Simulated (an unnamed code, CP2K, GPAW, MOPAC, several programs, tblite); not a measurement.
# MgBr₂ (rutile) from semi-empirical methods to plane-wave DFT

MgBr₂ (rutile), relaxed with r2SCAN in the unnamed code, was computed with several methods. It is tetragonal, P4_2/mnm (No. 136); a = 6.395 Å, c = 3.934 Å in the conventional setting, 26.81 Å³ an atom. Mg has 6 Br at 2.65–2.75 Å; Br has 3 Mg at 2.65–2.75 Å. Note: simulated data, non-magnetic, for a generated structure that need not be the stable one.

```
CELL_PARAMETERS angstrom
6.39492 0.00000 0.00000
0.00000 6.39492 0.00000
0.00000 0.00000 3.93364
ATOMIC_POSITIONS crystal
Mg 0.00000 0.00000 0.00000
Mg 0.50000 0.50000 0.50000
Br 0.30385 0.30385 0.00000
Br 0.19615 0.80385 0.50000
Br 0.80385 0.19615 0.50000
Br 0.69615 0.69615 0.00000
```

Gaps and times are for a single point on this cell; volume and bulk modulus come from each method's own relaxation or energy curve at fixed shape, which is too stiff where a cell has free coordinates or axes. Times are rough, from shared hosts (Arm Neoverse V2), and each method has its own mesh and cell size. A double dagger marks a value from a curve with shape and coordinates held. PM6 (MOPAC), PM7 (MOPAC), GFN1-xTB (tblite), GFN2-xTB (tblite) treat a cluster of cells at its zone centre, which samples few k points: where these miss a band edge, the gap comes out too large for that reason alone. Gaps from k meshes are read at a limited set of points (mesh, symmetry points, PBE's band edges), so each method's own least gap may be somewhat smaller. xTB and the PM methods were fitted mostly to molecules, and can miss a solid's gap by electronvolts. Minimal bases can be far off for gaps. GLLB-SC's gap includes the derivative discontinuity. d marks a direct gap, i an indirect one (no mark: not told apart), a dash a value that wasn't computed or didn't pass its checks.

```
                          method              kind  gap (eV)  own volume (Å³/atom)  bulk modulus (GPa)  atoms computed  processor time
light PBE (260 eV, its own mesh)  light plane-wave    3.17 d                     –                   –               6           1.5 s
               GFN1-xTB (tblite)     tight binding      1.32                26.84‡                 39‡              72
                     PM7 (MOPAC)    semi-empirical      5.89                28.74‡                 53‡              72
                             PBE         semilocal    3.15 d                 27.71                 36‡               6           8.3 s
               GFN2-xTB (tblite)     tight binding      4.85                27.90‡                 29‡              72
                  PBE/SZV (CP2K)       small basis    1.94 d                     –                   –               6
                     PM6 (MOPAC)    semi-empirical      3.54                     –                   –              72
                 PBE/DZVP (CP2K)       small basis    2.84 d                     –                   –               6
                          r2SCAN         semilocal    4.02 d                 26.81                 40‡               6            16 s
                  GLLB-SC (GPAW)   model potential      6.19                     –                   –               6
```

Against r2SCAN (4.02 eV) the nearest gap at the points sampled is that of PM6 (MOPAC) (-0.48 eV) and the farthest that of GFN1-xTB (tblite) (-2.70 eV). r2SCAN is only a yardstick of convenience: semilocal gaps usually lie below measured ones, which GLLB-SC and hybrids aim to mend.

Volumes against r2SCAN's: PBE +3.4 %.

The runs are scalar-relativistic, without spin-orbit coupling.
